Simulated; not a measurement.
# Two runs on LaAs

The cell was built from the zincblende type and relaxed in the same program; it needn't be a known or the stable phase. The listed cell was then made from it by scaling, straining or moving an atom.

First run: DFT, PBE, all-electron LAPW, scalar-relativistic.

Command: `dft run input.yaml --threads 1 --pin off --max-ram 2048MiB --backend cpu --events-out ev --progress --plain --runs-dir out` The run took 31 s on 1 thread of Arm Neoverse V2, with other jobs on the host, peak memory 0.34 GiB.

```yaml
crystal:
  lattice:
    - [0.0, 3.4588462456, 3.4588462456]
    - [3.4588462456, 0.0, 3.4588462456]
    - [3.4588462456, 3.4588462456, 0.0]
  atoms:
    - { symbol: La, position: [0.0, 0.0, 0.0] }
    - { symbol: As, position: [0.25, 0.25, 0.25] }
kpoints:
  mp_grid: { grid: [10, 10, 10] }
scf:
  occupations: { method: fermi_dirac, width: 0.03 }
hamiltonian:
  xc: pbe
  pseudopotentials: { kind: all_electron, lapw: { basis_error: 0.0005 } }
output:
  forces: true
  stress: true
  eigenvalues: true
```

Result: converged; pressure -1.81 GPa; gap on the k mesh 1.49 eV; 8 SCF iterations.

No spin–orbit coupling, which matters for the heavy atoms here.

The input is then changed:

```diff
@@ -14,4 +14,5 @@
   xc: pbe
   pseudopotentials: { kind: all_electron, lapw: { basis_error: 0.0005 } }
+  dispersion: d4
 output:
   forces: true
```

Task: What does the second run give?

Result: It converged; pressure -2.87 GPa; gap on the k mesh 1.49 eV; 8 SCF iterations.
